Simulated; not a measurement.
## Sn4Ge3Te: start and end of a relaxation

Recipe of this trial structure of Sn4Ge3Te: species swapped into a database cell of CaCd3O4 (Cmmm, No. 65), with Te on the Ca sites, Ge on the Cd sites and Sn on the O sites. The dimensions are guesses.

start.cif

```cif
data_structure
_symmetry_space_group_name_H-M 'Cmmm'
_symmetry_Int_Tables_number 65
_cell_length_a 7.7289
_cell_length_b 10.9753
_cell_length_c 3.9071
_cell_angle_alpha 90.000
_cell_angle_beta 90.000
_cell_angle_gamma 90.000
_cell_volume 331.43
loop_
_atom_site_label
_atom_site_type_symbol
_atom_site_symmetry_multiplicity
_atom_site_Wyckoff_symbol
_atom_site_fract_x
_atom_site_fract_y
_atom_site_fract_z
_atom_site_occupancy
Sn1 Sn 4 i 0.50000 0.25056 0.00000 1
Sn2 Sn 4 h 0.74853 0.00000 0.50000 1
Ge1 Ge 4 f 0.25000 0.25000 0.50000 1
Ge2 Ge 2 a 0.00000 0.00000 0.00000 1
Te1 Te 2 b 0.50000 0.00000 0.00000 1
```

Level of theory: DFT PBE, scalar-relativistic, plane waves, PAW. Cutoff 420 eV, Gaussian smearing, Γ-centred meshes. Cell and atoms relax first on a coarse mesh, the cell is then made exact in the group found at 0.06 to 0.08 Å, and last on a converged mesh; the steps can't lower the symmetry of their start. No spin polarisation.

end.cif

```cif
data_structure
_symmetry_space_group_name_H-M 'Cmmm'
_symmetry_Int_Tables_number 65
_cell_length_a 8.5011
_cell_length_b 11.8618
_cell_length_c 4.1454
_cell_angle_alpha 90.000
_cell_angle_beta 90.000
_cell_angle_gamma 90.000
_cell_volume 418.02
loop_
_atom_site_label
_atom_site_type_symbol
_atom_site_symmetry_multiplicity
_atom_site_Wyckoff_symbol
_atom_site_fract_x
_atom_site_fract_y
_atom_site_fract_z
_atom_site_occupancy
Sn1 Sn 4 i 0.50000 0.25947 0.00000 1
Sn2 Sn 4 h 0.77196 0.00000 0.50000 1
Ge1 Ge 4 f 0.25000 0.25000 0.50000 1
Ge2 Ge 2 a 0.00000 0.00000 0.00000 1
Te1 Te 2 b 0.50000 0.00000 0.00000 1
```

The symmetry stays Cmmm (No. 65). The volume per atom grows by 26.1 %, from 20.7 to 26.1 Å³. The shortest distance goes from 2.74 Å (Sn–Ge) to 2.84 Å (Sn–Ge).

```yaml
Volume_per_atom: 26.13 Å³
Density: 6.52 g/cm³
Energy_over_the_elements: +0.09 eV/atom
Gap_on_the_6×6×8_mesh_of_the_8-atom_cell: 0 eV (a metal)
```

Energies over the elements count from the elements' standard structures at the same level, with no fitted energy shifts. The references include grey tin. The separate elements lie lower, so it is unstable against them.

The last run used Gaussian smearing of 0.10 eV. These runs have no spin–orbit coupling, which can matter for Te. The reference form of Te is held partly by dispersion forces, which this level lacks. A later test with randomly moved atoms came back to the same energy, though modes that don't fit the test's cell weren't probed.

Time and hardware: of two of the runs behind this (PBE cell relaxation; inputs of 8 atoms), the shorter took 35 s of wall time and the longer 4.5 min, on one thread of Intel Xeon 6975P-C (Granite Rapids). Launch command: `dft run input.yaml --threads 1 --pin off --max-ram 2560MiB --backend cpu --events-out ev --progress --plain --runs-dir out`. The hosts were shared, and the program was a development build.
